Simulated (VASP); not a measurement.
Wanted: the native input for a VASP 6.6.1 run.

| Quantity | Value |
| --- | --- |
| Task | single point |
| Functional | PBE |
| Potentials or basis | VASP PAW PBE potentials, release 64 (O, H) |
| Cutoff | 400 eV |
| k mesh | 1 × 1 × 1 |
| Occupations | gaussian, width 0.01 eV |
| Spin | no spin polarisation |
| Further INCAR settings | ALGO = Normal; EDIFF = 1e-06; NBANDS = 11; ISYM = 0 |

The structure of OH2 lies in POSCAR:

```
H2O                                     
1.0
   12.0145847441      0.0000000000      0.0000000000
    0.0000000000     12.5145847441      0.0000000000
    0.0000000000      0.0000000000     13.0145847441
  O               H             
     1     2
Selective dynamics
Direct
     0.5024678145000010    0.4982754151999984    0.5285342227999976   F   F   F
     0.4962411910111757    0.5675178108578427    0.4950717666896859   T   T   T
     0.5009411419750280    0.4469963100358348    0.4723833046154108   T   T   T
```

One way to write it, as run:

INCAR

```
SYSTEM = H2O
  ALGO = Normal
  EDIFF = 1E-6
  ENCUT = 400
  GGA = PE
  ISIF = 2
  ISMEAR = 0
  ISYM = 0
  LASPH = .TRUE.
  LCHARG = .FALSE.
  LREAL = .FALSE.
  LWAVE = .FALSE.
  NBANDS = 11
  NELM = 100
  PREC = Accurate
  SIGMA = 0.01
```

KPOINTS

```
k-points
0
G
  1 1 1
  0 0 0
```

Potentials or basis: VASP PAW PBE potentials, release 64 (O, H).

The run is started by

```bash
$ cat potpaw_PBE.64/O/POTCAR potpaw_PBE.64/H/POTCAR > POTCAR
$ mpirun -np 4 vasp_gam > vasp.out
```

Results of the run:

The largest force is 0.013 eV/Å. The gap between the frontier levels is 6.21 eV.

Wall time 35 s on 4 MPI ranks on Intel(R) Xeon(R) Platinum 8259CL CPU @ 2.50GHz (Skylake/Cascade Lake), on a shared host, peak memory 0.38 GiB a rank.
